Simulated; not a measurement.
The cell is CaMg3F8 on the sites of the fluorite structure (relaxed group Cmmm); cell and atoms were relaxed with r2SCAN. It is orthorhombic, Cmmm (No. 65); a = 7.112 Å, b = 10.160 Å, c = 3.588 Å in the conventional setting, 10.80 Å³ an atom. Mg has 8 F at 2.11–2.21 Å; F has 3 Mg at 2.14–2.18 Å and 1 Ca at 2.29 Å; Ca has 8 F at 2.28–2.29 Å; F has 4 Mg at 2.17–2.21 Å; F has 2 Mg at 2.11 Å and 2 Ca at 2.28 Å; Mg has 8 F at 2.14–2.17 Å.

```cif
data_structure
_symmetry_space_group_name_H-M 'Cmmm'
_symmetry_Int_Tables_number 65
_cell_length_a 7.1122
_cell_length_b 10.1597
_cell_length_c 3.5875
_cell_angle_alpha 90.000
_cell_angle_beta 90.000
_cell_angle_gamma 90.000
_cell_volume 259.23
loop_
_atom_site_label
_atom_site_type_symbol
_atom_site_symmetry_multiplicity
_atom_site_Wyckoff_symbol
_atom_site_fract_x
_atom_site_fract_y
_atom_site_fract_z
_atom_site_occupancy
Mg1 Mg 4 e 0.25000 0.25000 0.00000 1
F1 F 8 q 0.23697 0.87074 0.50000 1
Ca1 Ca 2 c 0.50000 0.00000 0.50000 1
F2 F 4 i 0.50000 0.62072 0.00000 1
F3 F 4 i 0.50000 0.86147 0.00000 1
Mg2 Mg 2 d 0.00000 0.00000 0.50000 1
```

4 runs of a PAW code on this cell differ in the functional (and in the settings that go with it). Levels are in eV from each run's valence top; v1 is the last filled band, c1 the first empty one.

Run A, mean stress 0.0 GPa (compression positive):
```
point     v5     v3     v1    c1    c2     c3
    Γ  -0.64  -0.45   0.00  7.19  9.14  10.20
    Y  -0.51  -0.44  -0.17  8.83  9.38   9.84
   C₀  -0.63  -0.53  -0.15  8.93  9.49   9.58
```

Run B, mean stress +0.9 GPa (compression positive):
```
point     v5     v3     v1     c1     c2     c3
    Γ  -0.66  -0.47  -0.01   9.32  11.67  12.88
    Y  -0.51  -0.46  -0.19  11.21  11.52  12.22
   C₀  -0.66  -0.55  -0.16  11.36  11.70  11.74
```

Run C, mean stress +4.6 GPa (compression positive):
```
point     v5     v3     v1    c1    c2    c3
    Γ  -0.62  -0.45   0.00  6.40  8.43  9.41
    Y  -0.50  -0.43  -0.18  8.17  8.49  9.01
   C₀  -0.62  -0.52  -0.15  8.26  8.68  8.69
```

Run D, mean stress +1.0 GPa (compression positive):
```
point     v5     v3     v1     c1     c2     c3
    Γ  -0.66  -0.47  -0.01   8.56  10.87  12.07
    Y  -0.52  -0.46  -0.19  10.43  10.74  11.43
   C₀  -0.66  -0.55  -0.16  10.57  10.92  10.96
```

Q: Match the runs to PBE, r2SCAN, HSE06, PBE0.

A: A is r2SCAN, B is PBE0, C is PBE, D is HSE06. In order of the gap: PBE 6.40, r2SCAN 7.19, HSE06 8.56, PBE0 9.32 eV. The stress vanishes for r2SCAN, which relaxed the cell.

All values are calculated for a non-magnetic cell, which may be hypothetical.

The program warns that its thresholds are loose for a hybrid's stress.

The meshes of the hybrids are coarse, so their gaps aren't converged to the digits shown.

Wall time of the runs with 12 atoms in the input: r2SCAN single point, 9.8 s; PBE band structure, 12 s; PBE relaxation, 16 s; r2SCAN relaxation, 21 s; PBE0 single point, 40 s; HSE06 single point, 49 s. They ran on one NVIDIA H100 GPU, with 2 threads of AMD EPYC 7R13 (Zen 3). Each time covers all that its run computed. The hosts were shared, and the program was a development build.
